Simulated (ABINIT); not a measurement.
## RuN: single point with PBE

Crystal: RuN.

```xyz
2
Lattice="0.0000 2.4474 2.4474 2.4474 0.0000 2.4474 2.4474 2.4474 0.0000" Properties=species:S:1:pos:R:3 pbc="T T T"
Ru    0.0000    0.0000    0.0000
N     1.2237    1.2237    1.2237
```

The cell comes from a database or a generator and needn't be the stable form of this composition.

* Program: ABINIT 10.8.3 (patched build)
* Task: single point
* Functional: PBE
* Potentials or basis: JTH PAW PBE v2.0
* Cutoff: 707 eV
* k mesh: 9 × 9 × 9
* Occupations: fermi-dirac, width 0.05 eV
* Spin: no spin polarisation

```yaml
Pressure: -34.9 GPa
Band_gap_on_the_k_mesh: none (metal or under the smearing width)
Valence_electrons_inside_the_program's_atomic_spheres: Ru 13.57; N 2.45
```

Levels at points of the mesh, in eV from the Fermi level:
```
           k point  band 8  band 9  band 10  band 11  band 12  band 13
(0.00, 0.00, 0.00)   -5.37   -1.19    -1.19     1.14     3.39     3.39
```

Run time: 30 s on 1 thread of Arm Neoverse V1 (shared host), peak memory 0.12 GiB.

Caveat: the pressure on the cell as given is tens of GPa.
